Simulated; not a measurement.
**PbSe: a single-point run**

Aim: a sound single-point run of PbSe. The structure is shown as the input types it. The cell is built on a prototype (CsCl type) and needn't be the phase found in nature.

Method: density functional or hybrid calculation with the settings of its input, plane waves (as first typed).

7 further runs of the same task are left out: 7 that didn't finish.

## Step 1: Starting point

The structure is cubic, space group Pm-3m (No. 221). The conventional cell has a = 3.768 Å, b = 3.768 Å, c = 3.768 Å, α = 90.00°, β = 90.00°, γ = 90.00°. Around Pb (site symmetry m-3m) lie 8 Se at 3.26 Å. Se (site symmetry m-3m) has 8 Pb at 3.26 Å as nearest neighbours.

Structure file:

```xyz
2
Lattice="3.7682 0.0000 0.0000 0.0000 3.7682 0.0000 0.0000 0.0000 3.7682" Properties=species:S:1:pos:R:3 pbc="T T T"
Pb    0.0000    0.0000    0.0000
Se    1.8841    1.8841    1.8841
```

## Step 2: Input and run

input.yaml reads:

```yaml
crystal:
  lattice:
    - [3.7681579134, 0.0, 0.0]
    - [0.0, 3.7681579134, 0.0]
    - [0.0, 0.0, 3.7681579134]
  atoms:
    - { symbol: Pb, position: [0.0, 0.0, 0.0] }
    - { symbol: Se, position: [0.5, 0.5, 0.5] }
kpoints:
  mp_grid: { grid: [1, 1, 1] }
hamiltonian:
  xc: pbe
scf:
  occupations: { method: fermi_dirac, width: 0.02 }
  n_extra_bands: 4
output:
  forces: true
  stress: true
  eigenvalues: true
```

Run with:

```sh
dft run input.yaml --threads 4 --pin off --max-ram 3686MiB --backend cpu --events-out ev --progress --plain --runs-dir out
```

**Question.** How will this run end, and is anything wrong with its input?

The run converged and reported no error. Convergence says nothing about whether the input makes sense.

In the input, kpoints.mp_grid.grid is [1, 1, 1]. Band dispersion is ignored when only one k-point is used.

The test: set kpoints.mp_grid.grid to [6, 6, 6].

Of two timed runs behind this (inputs of 2 atoms), the shorter needed 0.56 s of wall time and the longer 0.7 s, on 4 threads (processor not recorded). For example: PBE single point, 0.7 s. The program was a development build.
